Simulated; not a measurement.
# ThGa2 (101): surface energy and levels, part 3 of 3

The task, for ThGa2: compute energy, relaxation and work function or band edges of the (101) face.

DFT PBEsol, scalar-relativistic, plane waves, PAW.

### 6 All atoms of the slab relaxed

The input, input.yaml:

```yaml
crystal:
  lattice:
    - [4.2181044089, 0.0, 0.0]
    - [-2.1090522044, 5.5630458874, 0.0]
    - [0.0, 0.0, 24.183528434]
  atoms:
    - { symbol: Ga, position: [0.4296633065, 0.8593266129, 0.3101284422] }
    - { symbol: Th, position: [0.7155959677, 0.4311919355, 0.329115598] }
    - { symbol: Ga, position: [0.001528629, 0.0030572581, 0.3481027538] }
    - { symbol: Ga, position: [0.1452592742, 0.2905185484, 0.4240513769] }
    - { symbol: Th, position: [0.4311919355, 0.862383871, 0.4430385327] }
    - { symbol: Ga, position: [0.7171245968, 0.4342491935, 0.4620256884] }
    - { symbol: Ga, position: [0.8608552419, 0.7217104839, 0.5379743116] }
    - { symbol: Th, position: [0.1467879032, 0.2935758064, 0.5569614673] }
    - { symbol: Ga, position: [0.4327205645, 0.865441129, 0.5759486231] }
    - { symbol: Ga, position: [0.5764512097, 0.1529024193, 0.6518972462] }
    - { symbol: Th, position: [0.862383871, 0.7247677419, 0.670884402] }
    - { symbol: Ga, position: [0.1483165323, 0.2966330645, 0.6898715578] }
basis:
  ecutwfc: 420
kpoints:
  mp_grid: { grid: [9, 6, 1] }
hamiltonian:
  xc: pbesol
scf:
  occupations: { method: gaussian, width: 0.1 }
output:
  forces: true
  eigenvalues: true
  write_density: true
  write_potential: true
  elf: true
  volumetric_format: npy
relax:
  adjacent_minimum: "off"
  f_tol: 0.02
  max_steps: 60
efield:
  axis: 3
  dipole_correction: true
  ramp_width: 0.04
```

Launch:

```
dft run input.yaml --threads 2 --pin off --max-ram 5632MiB --backend cpu --events-out ev --progress --plain --runs-dir out
```

Standard output:

```text
Warning: crystal.symmetry: narrowed to the stabiliser of the k-point mesh — unitary ops 2 → 1; excluded 1 operation that carries a point of the 9×6×1 mesh (shift [0, 0, 0]) off the mesh (the run samples exactly the mesh kpoints.mp_grid names, as under crystal.symmetry.detect: false, and its converged state has the mesh's symmetry, not the crystal's; ε∞, the Born charges and the force constants of a linear response (`dielectric:` by the response, `phonons.method: dfpt`) are averaged over those of the crystal's operations that the state keeps within a tolerance, where `mesh_tensors`, `unaveraged_element` or `gamma_mean_max_change_ev_ang2` stands beside them; a row that `dielectric.field_direction` solves alone is averaged likewise, with nothing beside; a Γ-centred mesh of equal divisions is mapped onto itself by every operation and keeps the whole group, as does a half-shifted one under kpoints.further_shifts: images)
Warning: RAYON_NUM_THREADS=2 ignored (pool sized by the plan → 2); use --threads N
Engine: dft, aarch64-unknown-linux-gnu
Pseudopotentials: kind: paw
Pseudopotential: Ga, paw, valence charge 13, recommended cutoff 420 eV (normal), Ga.paw
Pseudopotential: Th, paw, valence charge 12, recommended cutoff 420 eV (normal), Th.paw
Functional definition: PBEsol
  exchange = pbesol_x
  correlation = pbesol_c
Crystal: 12 atoms, lattice volume = 567.479 Å³
Basis set: ecut = 420 eV, 10997 PW (Γ), exchange–correlation on 60×80×324 points (8 copies of the dense FFT grid, shifted against one another)
Bands: 92, of which v1, the nominal top of the filled ones, is band 76 counted from 1 (75 counted from 0)
Symmetry: 1 space group operations
k-points: 28 of 54 (time reversal used)
Non-local potential: Ga, projectors of the file, l = 0: 2, l = 1: 2, l = 2: 3, l = 3: 1
Non-local potential: Th, projectors of the file, l = 0: 3, l = 1: 2, l = 2: 2, l = 3: 3
PAW form: soft (Blöchl's): semilocal exchange-correlation on the pseudo side does not see the compensation charge
PAW frozen core: Ga, regenerated for the run's functional, and the local potential with it (the file was generated under x = pbe(κ = 0.804, μ = 0.2195149727645171), c = pbe(β = 0.06672455060314922))
PAW frozen core: Th, regenerated for the run's functional, and the local potential with it (the file was generated under x = pbe(κ = 0.804, μ = 0.2195149727645171), c = pbe(β = 0.06672455060314922))
PAW one-centre angular grid: Ga, 590 points (default); XC on 64 Gauss nodes
PAW one-centre angular grid: Th, 590 points (default); XC on 64 Gauss nodes
Initial density: superposition of atomic densities (neutral atoms: chi_scale 0, normalization atom), corrected by the library's trained network
Initial wavefunctions: pseudopotential atomic-orbital guess
Functional: x = pbesol(κ = 0.804, μ = 0.12345679012345678), c = pbesol(β = 0.046)
SCF iter   1: F=—  HF=-82173.876791 eV  |F-HF|=—  |Δ(HF+E_count)|=         —  Δρ=2.75e-3  dr2=6.09e-2  ethr=1.77e-3  p=0.000 e·Å  D=2.10e-13 V/Å  ΔV_dip=-0.00 eV  dr2_dipole=2.71e-8  V_vac-E_F(+/−)=3.76/3.76 eV  ⟨swp⟩=7.3  Hψ=11685  notcnv=0
efield: sawtooth ramp at fractional position 0.9800 (placed from the atoms, in the widest stretch of the axis that holds none; the zero of the levels goes with the place), width 0.0400; the density the first Hamiltonian is built on has a dipole p = 0.000 e·Å; the dipole correction subtracts the counter field D = 2.10e-13 V/Å, which shifts the + side's vacuum level by -0.00 eV against the − side's; the planar-averaged density in the ramp window peaks in size at 2.2e-5 e/Å³
preconditioner: auto → LDOS  [metal: Δε(μ)=0.041 eV  Ē_g=13.132 eV  σ=0.100 eV  W_gap=0.22  n_scr=90 (ndim 8)  ℏωp=18.7 eV  f_vac=0.482  D(μ)=5.31/eV (n_scr^D=20)  β→1.0]
SCF iter   2: F=—  HF=-82173.883010 eV  |F-HF|=—  |Δ(HF+E_count)|=   6.22e-3  Δρ=2.05e-3  dr2=4.15e-2  ethr=4.01e-5  p=0.000 e·Å  D=8.15e-6 V/Å  ΔV_dip=-0.00 eV  dr2_dipole=4.34e-11  V_vac-E_F(+/−)=3.88/3.88 eV  ⟨swp⟩=2.2  Hψ=5320  notcnv=0  defer=255
SCF iter   3: F=—  HF=-82173.870740 eV  |F-HF|=—  |Δ(HF+E_count)|=   1.23e-2  Δρ=7.35e-4  dr2=2.81e-3  ethr=2.73e-5  p=0.000 e·Å  D=1.88e-6 V/Å  ΔV_dip=-0.00 eV  dr2_dipole=7.29e-8  V_vac-E_F(+/−)=3.85/3.85 eV  ⟨swp⟩=2.0  Hψ=4370  notcnv=0  defer=255
SCF iter   4: F=—  HF=-82173.869566 eV  |F-HF|=—  |Δ(HF+E_count)|=   1.17e-3  Δρ=1.67e-4  dr2=2.96e-4  ethr=1.85e-6  p=-0.000 e·Å  D=-7.25e-7 V/Å  ΔV_dip=0.00 eV  dr2_dipole=9.29e-9  V_vac-E_F(+/−)=3.86/3.86 eV  ⟨swp⟩=2.0  Hψ=4362  notcnv=0  defer=251
SCF iter   5: F=—  HF=-82173.869516 eV  |F-HF|=—  |Δ(HF+E_count)|=   5.04e-5  Δρ=5.75e-5  dr2=3.16e-5  ethr=1.95e-7  p=-0.000 e·Å  D=-3.28e-7 V/Å  ΔV_dip=0.00 eV  dr2_dipole=1.25e-10  V_vac-E_F(+/−)=3.86/3.86 eV  ⟨swp⟩=2.7  Hψ=5306  notcnv=0  defer=251
SCF iter   6: F=-82173.869516 eV  HF=-82173.869517 eV  |F-HF|=2.78e-7  |Δ(HF+E_count)|=   1.01e-6  Δρ=1.71e-5  dr2=2.74e-6  ethr=6.58e-9  p=-0.000 e·Å  D=-3.91e-7 V/Å  ΔV_dip=0.00 eV  dr2_dipole=2.15e-10  V_vac-E_F(+/−)=3.87/3.87 eV  ⟨swp⟩=28.0  Hψ=34318  notcnv=0
SCF 1 converged in 6 iterations: F = -82173.869516 eV  dr2 = 2.74e-6
relax step   1: F+E_penalty+E_count = -82173.86951631 eV  Δ(F+E_penalty+E_count) = +0.000e0 eV  max|allowed force component| = 1.001e0 eV/Å  Δτ_max = 0.0000 Å  (6 SCF iters, dr2 threshold 1.00e-5 eV, accepted)
[... 12 lines left out ...]
relax step   2: F+E_penalty+E_count = -82174.22571557 eV  Δ(F+E_penalty+E_count) = -3.562e-1 eV  max|allowed force component| = 3.198e-1 eV/Å  Δτ_max = 0.1965 Å  (6 SCF iters, dr2 threshold 6.26e-5 eV, accepted)
[... 13 lines left out ...]
relax step   3: F+E_penalty+E_count = -82174.29521935 eV  Δ(F+E_penalty+E_count) = -6.950e-2 eV  max|allowed force component| = 1.321e-1 eV/Å  Δτ_max = 0.1361 Å  (8 SCF iters, dr2 threshold 6.39e-6 eV, accepted)
[... 11 lines left out ...]
relax step   4: F+E_penalty+E_count = -82174.31138278 eV  Δ(F+E_penalty+E_count) = -1.616e-2 eV  max|allowed force component| = 4.798e-2 eV/Å  Δτ_max = 0.0510 Å  (7 SCF iters, dr2 threshold 1.78e-6 eV, accepted)
[... 9 lines left out ...]
relax step   5: F+E_penalty+E_count = -82174.31245229 eV  Δ(F+E_penalty+E_count) = -1.070e-3 eV  max|allowed force component| = 1.384e-2 eV/Å  Δτ_max = 0.0143 Å  (6 SCF iters, accepted)
WARN: The output density's exchange-correlation potential varies sharply where the density is thin. Do not read a vacuum level from v_tot or v_xc, or from such a field of the output density. On a cell that repeats whose density bears no net charge and no dipole along the vacuum's axis use v_es (v_loc + v_h of the components); under efield.dipole_correction with no amplitude use v_es + v_field, which holds any external_charges[].barrier, or the levels of the report's work_function block, which leave it out; under a non-zero efield.amplitude the vacuum is tilted and has no level; on a cell that repeats and bears such a dipole with no correction it is tilted too, and efield.dipole_correction with no amplitude gives each side of its ramp a level where efield: is served; in a cell that repeats whose density bears a net charge (total_charge, or a fill off its count) it is curved and has none; of a slab under crystal.periodic whose density bears no net charge use v_es, which has a level on each side, short of where the two are joined; of another it falls or rises all the way out and has none; of a slab beside external_charges read slab_vacuum_level instead, which it has where they leave it neutral. The grid or the basis barely resolves most such structure, and the values can differ between equally converged runs; as a rule a tighter scf.convergence.dr2_threshold does not remove it. Where the density itself ripples (under the LDA too) a higher basis.ecutwfc lessens it. The files hold the spikes' plane waves up to the density's cutoff. Files: v_tot_of_output_density and the like, and their columns of v_z.tsv (output.write_potential); v_xc_of_output_density and the like, and their columns of v_comp_z.tsv (output.write_potential_components). Measured: with its Gaussian average of σ = 0.25 Å subtracted twice, the exchange-correlation potential is over 0.1 eV at 237 of the grid points where the equally averaged density (valence and model cores) is under 1e-3 e/Å³, and 0.340 eV at the most among them, at an averaged density of 4.6e-8 e/Å³. The input density's (outcome.potential() and, of a run that writes arrays, v_tot and v_xc) is over 0.1 eV, so measured, at 9 points of its own thin density, 0.120 eV at the most. See output.write_potential in the manual, Limitations
SCF converged after 6 iterations
Free energy (F): -82174.312452 eV
Harris-Foulkes:  -82174.312452 eV  (|F-HF|=8.09e-9)
Internal energy: -82174.297689 eV  (E = F + TS)
E sigma→0 (E₀):  -82174.305070 eV
Entropy (-TS):   -0.014764 eV (-1.230 meV/atom)
Fermi energy:    3.964344 eV
Dipole field:    D = 0.000001 V/Å  (p = 0.000002 e·Å, saw-weighted, corrected)
Work function:   Φ+ = 3.9955 eV   Φ− = 3.9955 eV
Levels:          The Fermi level and band energies are counted from a zero that moves with the ramp; work functions are not
--- Per-component energies (eV) ---
  E_band       = -1424.083306
  E_kinetic    = 1826.470462
  E_local      = -125603.575470  (includes V_loc(G=0)·N_el)
  E_nonlocal   = 4017.610220
  E_hartree    = 61477.170297
  E_xc         = -2099.810956
  E_vxc        = -1185.278523  (∫ρ·V_xc dr)
  E_paw        = -63062.715845  (= ΣΔE_a)
  E_vpaw       = -3433.646348  (= ΣTr[D̂ρ^β])
  E_aug_tail   = -0.000936  (compensation charges beyond the density's cutoff)
  E_efield     = 0.000000  (sawtooth field / dipole correction)
  E_vefield    = 0.000000  (∫n·V_field dr)
  E_ewald      = 41263.101402
  E_core_change = 7.453137  (= ΣΔE_core)
  E_smearing   = -0.014764  (= −TS)
  E_closure    = 0.000000  (closes the sum)
  Σ components = -82174.312452   (vs F -82174.312452, Δ=0.00e0)
--- Forces (eV/Å), atoms counted from 1 ---
  atom   1  Ga     0.00045962     0.00083317    -0.00385905
  atom   2  Th    -0.00014153    -0.00061050     0.00265091
  atom   3  Ga    -0.00049147    -0.00203366    -0.00296064
  atom   4  Ga     0.00007397    -0.00005900     0.00418134
  atom   5  Th     0.00010240    -0.00608796    -0.01383522
  atom   6  Ga    -0.00028235    -0.00022684     0.00047102
  atom   7  Ga     0.00028269     0.00022573    -0.00046932
  atom   8  Th    -0.00010225     0.00608924     0.01382182
  atom   9  Ga    -0.00007441     0.00005285    -0.00418255
  atom  10  Ga     0.00049127     0.00203844     0.00296866
  atom  11  Th     0.00014186     0.00060949    -0.00265321
  atom  12  Ga    -0.00046020    -0.00083096     0.00386603
  max |Σ_I F_I| component: 3.86e-7 eV/Å
--- Band table (eV; the first three rows and the last of 28) ---
  k-point 0: bands = ["-35.9550", "-35.9550", "-35.6991", "-35.6848", "-13.9985", "-13.9958", "-13.9183", "-13.8913", "-13.7766", "-13.6491", "-13.6474", "-13.6158", "-13.6051", "-13.4336", "-13.4186", "-13.3759", "-10.8586", "-10.8543", "-10.7736", "-10.7235", "-10.7220", "-10.6919", "-10.6549", "-10.6494", "-10.6358", "-10.6240", "-10.5793", "-10.5655", "-10.5575", "-10.5554", "-10.4944", "-10.4904", "-10.4434", "-10.4363", "-10.4336", "-10.4091", "-10.4076", "-10.3879", "-10.3839", "-10.3657", "-10.3642", "-10.3638", "-10.3274", "-10.3269", "-10.3211", "-10.3039", "-10.2667", "-10.2601", "-10.2149", "-10.2140", "-10.2064", "-10.2060", "-10.1857", "-10.1821", "-10.1300", "-10.1289", "-5.5289", "-4.6963", "-3.9024", "-3.6938", "-0.7781", "-0.0061", "0.7441", "1.4883", "1.5415", "1.9175", "2.0015", "2.1369", "2.5154", "2.7063", "2.7658", "2.8120", "3.1750", "3.2122", "3.4235", "3.7625", "3.7756", "4.5703", "4.9415", "5.0699", "5.1789", "5.2311", "5.4345", "5.4576", "5.4899", "5.5440", "5.5968", "5.6055", "5.7148", "5.7615", "5.7655", "5.7673"]
[... 3 lines left out ...]
--- Relaxed structure (5 steps of the walk, 5 accepted, 0 SCFs on fresh bases) ---
  F+E_penalty+E_count = -82174.31245229 eV   max|allowed force component| = 1.384e-2 eV/Å
  atoms:
    - { symbol: Ga, position: [0.4037416753226212, 0.8076729978651425, 0.3109546884108391] }
    - { symbol: Th, position: [0.7183404747387593, 0.4367509972872613, 0.3337268062264699] }
    - { symbol: Ga, position: [0.0028585786865315214, 0.005823947372994235, 0.3416405955232417] }
    - { symbol: Ga, position: [0.14069343941198448, 0.2813695901952858, 0.4235487532250375] }
    - { symbol: Th, position: [0.4304527075273551, 0.8611071094422108, 0.4429597104653872] }
    - { symbol: Ga, position: [0.7186001751069987, 0.4370896448652452, 0.4612562247318376] }
    - { symbol: Ga, position: [0.8593796953779034, 0.7188701093664965, 0.5387438009573016] }
    - { symbol: Th, position: [0.14752716692665313, 0.29485264824037005, 0.557040352009647] }
    - { symbol: Ga, position: [0.4372864835813417, 0.8745902564228748, 0.5764512424104216] }
    - { symbol: Ga, position: [0.5751212062229873, 0.15013560687039826, 0.6583593504784004] }
    - { symbol: Th, position: [0.8596393064626915, 0.7192085909123073, 0.6662732230067051] }
    - { symbol: Ga, position: [0.17423812283417173, 0.3482865655594119, 0.6890452525547095] }
```

Run time: 11 min. Hardware: 2 threads of Arm Neoverse V2, shared host; peak memory 1.5 GiB.

The steps of the relaxation:

```
step  energy from step 1 (eV/cell)  largest force component (eV/Å)
   1                        0.0000                          1.0009
   2                       -0.3562                          0.3198
   3                       -0.4257                          0.1321
   4                       -0.4419                          0.0480
   5                       -0.4429                          0.0138
```

Step 1 is the start.

This gives work function 4.00 eV.

Plane-averaged electrostatic potential energy of an electron across the slab, counted from the Fermi level:

z (Å), V (eV) and a bar:
```
     1.79       4.00 ##############################
     2.09       4.00 ##############################
     2.69       4.00 ##############################
     2.99       3.99 ##############################
     3.58       3.99 ##############################
     3.88       3.99 ##############################
     4.18       3.99 ##############################
     4.78       3.96 ##############################
     5.08       3.92 ##############################
     5.67       3.67 #############################
     5.97       3.35 #############################
     6.27       2.70 ############################
     6.87      -1.11 ######################
     7.17      -4.57 ################
     7.76     -13.65 ##
     8.06     -14.76 
     8.66      -8.00 ###########
     8.96      -3.39 ##################
     9.26      -0.96 ######################
     9.85      -4.71 ################
    10.15      -9.11 #########
    10.75     -14.50 
    11.05     -12.29 ####
    11.35      -7.94 ###########
    11.94      -1.16 ######################
    12.24      -1.16 ######################
    12.84      -7.94 ###########
    13.14     -12.29 ####
    13.44     -14.50 
    14.03      -9.11 #########
    14.33      -4.71 ################
    14.93      -0.96 ######################
    15.23      -3.39 ##################
    15.53      -8.00 ###########
    16.12     -14.76 
    16.42     -13.65 ##
    17.02      -4.57 ################
    17.32      -1.11 ######################
    17.91       2.70 ############################
    18.21       3.35 #############################
    18.51       3.67 #############################
    19.11       3.92 ##############################
    19.41       3.96 ##############################
    20.00       3.99 ##############################
    20.30       3.99 ##############################
    20.60       3.99 ##############################
    21.20       3.99 ##############################
    21.50       4.00 ##############################
    22.09       4.00 ##############################
    22.39       4.00 ##############################
```

The maps below are laid out on this run's own conventional cell (a, b, c = 11.126, 4.218, 24.184 Å).

Density in a lattice plane of the grid's cell (edges 11.13 and 24.18 Å, at 0.000 of the third edge), which holds Ga and Th.

Ten even steps from '0' (-0.01 e/Å³) to '9' (31.82 e/Å³):
```
000000000000
000000000000
000000000000
000000000000
000000000000
006000000000
000000080000
000000000000
000000000030
000000000000
000000000200
000000000000
900000000000
000006000000
000000000000
000000000000
000000000000
000000000000
000000000000
000000000000
```
Columns run along the first of these edges and rows up along the second, over one cell in 12 and 20 even steps from the bottom left corner. Atoms in the plane (fractional): Ga at (0.40, 0.31), Th at (0.72, 0.33), Ga at (0.00, 0.34), Ga at (0.14, 0.42), Th at (0.43, 0.44), Ga at (0.72, 0.46), Ga at (0.86, 0.54), Th at (0.15, 0.56), Ga at (0.44, 0.58), Ga at (0.58, 0.66), Th at (0.86, 0.67), Ga at (0.17, 0.69).

ELF in the same plane.

Ten even steps from ' ' (0.00) to '@' (0.84):
```
                        
                        
                        
    ::==..              
  --**@@**..::....      
..--  ==**==**--==..@@@@
..==--++--++--  ==--++@@
::==##::++::--++====----
::@@  **==::--++::++  ::
++::::::..::::++========
++--::==##  @@::::  ++::
++--::**::##==::----====
..--==--++--==..@@**----
--**--**==  --..@@@@..==
..::..##@@**--        ..
      ..--::            
                        
                        
                        
                        
```
Columns run along the first of these edges and rows up along the second, over one cell in 12 and 20 even steps from the bottom left corner. Atoms in the plane (fractional): Ga at (0.40, 0.31), Th at (0.72, 0.33), Ga at (0.00, 0.34), Ga at (0.14, 0.42), Th at (0.43, 0.44), Ga at (0.72, 0.46), Ga at (0.86, 0.54), Th at (0.15, 0.56), Ga at (0.44, 0.58), Ga at (0.58, 0.66), Th at (0.86, 0.67), Ga at (0.17, 0.69).

Both are smooth fields of the valence electrons: close to the nuclei they are not physical.

The highest ELF values outside the cores: 0.81 outside the outer layer, 1.7 Å from Ga; 0.62 beside Ga, off the lines to its neighbours, 1.5 Å from Ga; 0.57 between the atoms, 1.4 Å from Ga.

### 7 Surface energy and levels of (101)

The surface energy is (E_slab − N·E_bulk) / 2A, with N = 12 atoms and A = 23.47 Å².

|  | as cut | relaxed |
| --- | --- | --- |
| surface energy, mean of both faces | 1.45 J/m² | 1.29 J/m² |
| work function | 3.87 eV | 4.00 eV |
| dipole along +c (e·Å/cell) | 0.000 | 0.000 |

Spacings of the planes, from the bottom up:

```
plane  atoms  spacing to the next, as cut (Å)  relaxed (Å)  change (%)  rumpling (Å)
    1     Ga                            0.459        0.551       +19.9         0.000
    2     Th                            0.459        0.191       -58.3         0.000
    3     Ga                            1.837        1.981        +7.8         0.000
    4     Ga                            0.459        0.469        +2.2         0.000
    5     Th                            0.459        0.442        -3.6         0.000
    6     Ga                            1.837        1.874        +2.0         0.000
    7     Ga                            0.459        0.442        -3.6         0.000
    8     Th                            0.459        0.469        +2.2         0.000
    9     Ga                            1.837        1.981        +7.8         0.000
   10     Ga                            0.459        0.191       -58.3         0.000
   11     Th                            0.459        0.551       +19.9         0.000
   12     Ga                                                                   0.000
```

### 8 Outcome

This closing draws on all 3 parts.

| quantity | value |
| --- | --- |
| surface energy, (101), cut with Ga on top | 1.29 J/m² |
| work function, (101), cut with Ga on top | 4.00 eV |

In words: The outermost spacing of (101) expands by 19.9 %, and relaxation gains 0.153 J/m² a face. Another spacing, gap 2 from the bottom, changes more, by -58.3 %. Spin-orbit coupling is left out for Th.
